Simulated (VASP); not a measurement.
**SnGe (zincblende), r²SCAN single-point calculation: the unnamed code's output and VASP's**

```xyz
2
Lattice="0.0000 3.0656 3.0656 3.0656 0.0000 3.0656 3.0656 3.0656 0.0000" Properties=species:S:1:pos:R:3 pbc="T T T"
Sn    0.0000    0.0000    0.0000
Ge    1.5328    1.5328    1.5328
```

The unnamed code printed

```
SCF 1 converged in 6 iterations: F = -10341.477361 eV  dr2 = 3.38e-9
  greatest PAW one-centre occupation: 0.998 electrons in one spin orbital (limit 2), on the Ge atom at site 1 (counted from 0), in its partial waves of l = 2
NSCF: frozen V_eff on 6 k-points
SCF converged after 6 iterations
Free energy (F): -10341.477361 eV
Harris-Foulkes:  -10341.477361 eV  (|F-HF|=3.67e-9)
Internal energy: -10341.477212 eV  (E = F + TS)
E sigma→0 (E₀):  -10341.477286 eV
Entropy (-TS):   -0.000150 eV (-0.075 meV/atom)
Fermi energy:    7.811018 eV
--- Per-component energies (eV) ---
  E_band       = -297.871300
  E_kinetic    = 297.476636
  E_local      = -3686.725374  (includes V_loc(G=0)·N_el)
  E_nonlocal   = 387.059831
  E_hartree    = 1778.711711
  E_xc         = -442.744972
  E_vxc        = -171.182264  (∫ρ·V_xc dr)
  E_paw        = -6195.230473  (= ΣΔE_a)
  E_vpaw       = -692.349544  (= ΣTr[D̂ρ^β])
  E_aug_tail   = 0.000012  (compensation charges beyond the density's cutoff)
  E_vtau       = 10.425340  (kinetic-family band-sum trace: ∫τ·v_τ [+ j·A + Jᵃ·Aᵃ] dr)
  E_ewald      = -2479.674136
  E_core_change = -0.350446  (= ΣΔE_core)
  E_smearing   = -0.000150  (= −TS)
  E_closure    = 0.000000  (closes the sum)
  Σ components = -10341.477361   (vs F -10341.477361, Δ=0.00e0)
--- Forces (eV/Å), atoms counted from 1 ---
  atom   1  Sn     0.00000000    -0.00000000     0.00000000
  atom   2  Ge    -0.00000000     0.00000000     0.00000000
  max |Σ_I F_I| component: 2.31e-17 eV/Å
--- Stress (GPa, compression-positive) ---
       -0.060195       0.000000      -0.000000
       -0.000000      -0.060195       0.000000
        0.000000       0.000000      -0.060195
  P = ⅓ Tr σ = -0.0602 GPa (-0.602 kbar)
--- Band table (eV; the first three rows and the last of 29) ---
  k-point 0: bands = ["-17.3688", "-17.3688", "-17.3688", "-17.3476", "-17.3476", "-14.4770", "-14.4770", "-14.4770", "-14.4292", "-14.4292", "-4.1666", "7.3819", "7.7972", "7.7972", "7.7972", "10.3470", "10.3470", "10.3470"]
  k-point 1: bands = ["-17.3690", "-17.3690", "-17.3686", "-17.3471", "-17.3471", "-14.4780", "-14.4749", "-14.4749", "-14.4294", "-14.4294", "-3.9948", "5.4809", "7.4965", "7.4965", "8.6084", "10.7447", "10.7447", "11.0831"]
  k-point 2: bands = ["-17.3694", "-17.3694", "-17.3683", "-17.3461", "-17.3461", "-14.4802", "-14.4701", "-14.4701", "-14.4297", "-14.4297", "-3.4991", "3.3601", "6.9882", "6.9882", "8.3893", "11.3352", "11.3352", "12.9007"]
  k-point 28: bands = ["-17.3732", "-17.3703", "-17.3648", "-17.3446", "-17.3426", "-14.4930", "-14.4550", "-14.4519", "-14.4326", "-14.4310", "-1.0302", "0.0085", "4.2962", "4.3417", "11.7867", "11.8543", "12.0266", "12.7898"]
```

Datasets and cutoffs are each program's own. VASP's cell holds 28 valence electrons and the unnamed code's 28. The unnamed code's stress includes a Pulay correction; VASP's doesn't.

Task: What does VASP give for the same cell and level of theory?

Result: gap between bands v and c 0.00 eV; least direct gap 0.00 eV; pressure -0.1 GPa.

From OUTCAR

```
k-points           NKPTS =     29   k-points in BZ     NKDIM =     29   number of bands    NBANDS=     21

   NELECT =      28.0000    total number of electrons

   dimension x,y,z NGX =    32 NGY =   32 NGZ =   32
   dimension x,y,z NGXF=    64 NGYF=   64 NGZF=   64

  energy-cutoff  :      520.00
  volume of cell :       57.62
      direct lattice vectors                 reciprocal lattice vectors
     0.000000000  3.065589198  3.065589198    -0.163100783  0.163100783  0.163100783
     3.065589198  0.000000000  3.065589198     0.163100783 -0.163100783  0.163100783
     3.065589198  3.065589198  0.000000000     0.163100783  0.163100783 -0.163100783

 k-points in reciprocal lattice and weights: KPOINTS created by Atomic Simulation Env
   0.00000000  0.00000000  0.00000000       0.002
   0.12500000  0.00000000  0.00000000       0.016
   0.25000000  0.00000000  0.00000000       0.016
   0.37500000  0.00000000  0.00000000       0.016
   0.50000000  0.00000000  0.00000000       0.008
   0.12500000  0.12500000  0.00000000       0.012
   0.25000000  0.12500000  0.00000000       0.047
   0.37500000  0.12500000  0.00000000       0.047
   ...

 E-fermi :   5.1089

 k-point     1 :       0.0000    0.0000    0.0000
  band No.  band energies     occupation
      1     -20.1488      2.00000
      2     -20.1488      2.00000
      3     -20.1488      2.00000
      4     -20.1277      2.00000
      5     -20.1277      2.00000
      6     -17.1208      2.00000
      7     -17.1208      2.00000
      8     -17.1208      2.00000
      9     -17.0685      2.00000
     10     -17.0685      2.00000
     11      -6.8697      2.00000
     12       4.6702      2.00000
     13       5.0950      1.33397
     14       5.0951      1.33238
     15       5.0951      1.33237
     16       7.6409      0.00000
     17       7.6410      0.00000
     18       7.6410      0.00000
     19      11.3671      0.00000
     20      14.1275      0.00000
     21      14.1275      0.00000

 k-point     2 :       0.1250    0.0000    0.0000
  band No.  band energies     occupation
      1     -20.1490      2.00000
      2     -20.1490      2.00000
      3     -20.1487      2.00000
      4     -20.1272      2.00000
      5     -20.1272      2.00000
      6     -17.1218      2.00000
      7     -17.1187      2.00000
      8     -17.1187      2.00000
      9     -17.0689      2.00000
     10     -17.0689      2.00000
     11      -6.6979      2.00000
     12       2.7750      2.00000
     13       4.7941      2.00000
     14       4.7942      2.00000
     15       5.9001      0.00000
     16       8.0388      0.00000
     17       8.0388      0.00000
     18       8.3772      0.00000
     19      12.1866      0.00000
     20      13.2616      0.00000
     21      13.2616      0.00000

 k-point     3 :       0.2500    0.0000    0.0000
  band No.  band energies     occupation
      1     -20.1494      2.00000
      2     -20.1493      2.00000
      3     -20.1484      2.00000
      4     -20.1263      2.00000
      5     -20.1263      2.00000
      6     -17.1241      2.00000
      7     -17.1138      2.00000
      8     -17.1138      2.00000
      9     -17.0692      2.00000
     10     -17.0692      2.00000
     11      -6.2024      2.00000
     12       0.6554      2.00000
     13       4.2856      2.00000
     14       4.2856      2.00000
     15       5.6807      0.00000
     16       8.6296      0.00000
     17       8.6296      0.00000
     18      10.1942      0.00000
     19      12.6647      0.00000
     20      13.0224      0.00000
     21      13.0224      0.00000

 k-point     4 :       0.3750    0.0000    0.0000
  band No.  band energies     occupation
      1     -20.1496      2.00000
      2     -20.1496      2.00000
      3     -20.1482      2.00000
      4     -20.1254      2.00000
      5     -20.1254      2.00000
      6     -17.1264      2.00000
      7     -17.1096      2.00000
      8     -17.1095      2.00000
      9     -17.0689      2.00000
     10     -17.0689      2.00000
     11      -5.4896      2.00000
     12      -1.0963      2.00000
     13       3.9167      2.00000
     14       3.9168      2.00000
     15       5.3912      0.00000
     16       8.8130      0.00000
     17       8.8131      0.00000
     18      11.6875      0.00000
     19      12.8445      0.00000
     20      14.0125      0.00000
     21      14.0125      0.00000

 ...

  Total       -0.0272092     -0.0272092     -0.0272092     -0.0000000      0.0000000     -0.0000000
  in kB       -0.7565796     -0.7565796     -0.7565796     -0.0000000      0.0000000     -0.0000000
  external PRESSURE =      -0.7565796 kB  Pullay stress =       0.0000000 kB

 POSITION                                       TOTAL-FORCE (eV/Angst)
 -----------------------------------------------------------------------------------
      0.00000      0.00000      0.00000        -0.000000     -0.000000     -0.000000
      1.53279      1.53279      1.53279         0.000000      0.000000      0.000000
 -----------------------------------------------------------------------------------
    total drift:                                0.000021      0.000021      0.000021

  FREE ENERGIE OF THE ION-ELECTRON SYSTEM (eV)
  ---------------------------------------------------
  free  energy   TOTEN  =       -38.5503816759 eV

  energy  without entropy=      -38.5502319648  energy(sigma->0) =      -38.55030682
```

The r2SCAN single point behind this (2 atoms in its input) needed 44 s (wall time) on one MPI rank of Intel Xeon 6975P-C. Launch command: `mpirun -np 1 vasp_std`. The host was shared, so the time is rough.
